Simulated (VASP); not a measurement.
The system is MgHgSe2.

```
CELL_PARAMETERS angstrom
2.15179 1.24234 6.95213
-2.15179 1.24234 6.95213
0.00000 -2.48468 6.95213
ATOMIC_POSITIONS crystal
Mg 0.00210 0.00210 0.00210
Hg 0.49894 0.49894 0.49894
Se 0.37070 0.37070 0.37070
Se 0.87826 0.87826 0.87826
```

The cell was built by a generator and needn't be a form met in nature.

Base run:

* Program: VASP 6.6.1
* Functional: PBEsol
* Potentials or basis: VASP PAW PBE potentials, release 64 (Mg, Hg, Se)
* Cutoff: 520 eV
* k mesh: 6 × 6 × 6
* Occupations: gaussian, width 0.01 eV
* Spin: no spin polarisation

Its results: band gap on the k mesh 0.20 eV, direct; pressure -0.6 GPa; largest force 0.097 eV/Å.

**Question.** The run is repeated on the same cell with these changes: occupations from gaussian, width 0.01 eV to fermi-dirac, width 0.2 eV. What comes out?

**Answer.** Band gap on the k mesh none (metal or under the smearing width); pressure -0.6 GPa; largest force 0.102 eV/Å.

Caveats: the PAW data sets were made with another functional, which shifts forces and pressure a little; spin-orbit coupling is left out, which moves the levels of the heavy elements (some runs).

A k mesh can miss the band edges.

Not every run made on this cell is shown here.

Timing: of two timed runs behind this (PBEsol single point; inputs of 4 atoms), the shorter needed 2.3 min of wall time and the longer 2.4 min, on one MPI rank of Intel Xeon Platinum 8259CL (Skylake/Cascade Lake). Launch command: `mpirun -np 1 vasp_std > vasp.out`. The hosts were shared, so the times are rough.
